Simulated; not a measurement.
**SnPbS$_{2}$ (Pm) at 2 levels of theory**

One geometry, relaxed with PBE; plane waves with PAW potentials, scalar-relativistic. No spin polarisation. Gaps are the least over mesh and band path; pressure is positive in compression.

```cif
data_structure
_symmetry_space_group_name_H-M 'Pm'
_symmetry_Int_Tables_number 6
_cell_length_a 4.2491
_cell_length_b 4.1838
_cell_length_c 5.9983
_cell_angle_alpha 90.000
_cell_angle_beta 90.660
_cell_angle_gamma 90.000
_cell_volume 106.63
loop_
_atom_site_label
_atom_site_type_symbol
_atom_site_symmetry_multiplicity
_atom_site_Wyckoff_symbol
_atom_site_fract_x
_atom_site_fract_y
_atom_site_fract_z
_atom_site_occupancy
Sn1 Sn 1 b 0.97458 0.50000 0.98144 1
Pb1 Pb 1 a 0.48823 0.00000 0.49615 1
S1 S 1 b 0.99368 0.50000 0.53113 1
S2 S 1 a 0.54352 0.00000 0.99128 1
```

```json
{"level": "PBE", "cutoff (eV)": "420", "k mesh": "8×8×6", "gap (eV)": "0.13", "pressure (GPa)": "0.0"}
```

Q: What comes out on the same cell with PBEsol?

A:
```json
{"level": "PBEsol", "cutoff (eV)": "420", "k mesh": "8×8×6", "gap (eV)": "0.08", "pressure (GPa)": "-2.8"}
```

Spin-orbit coupling matters for the bands of heavy elements and is left out.

The cell was found from a structure generator's guess, not taken from experiment.

Wall time of the runs with 4 atoms in the input, where recorded: PBEsol single point, 2.1 min; PBE single point, 2.1 min; PBE cell relaxation, 2.4 min. They ran on one thread of Arm Neoverse V2. The times give a sense of scale, and aren't a controlled comparison. The hosts were shared with other jobs. The program was a development build.
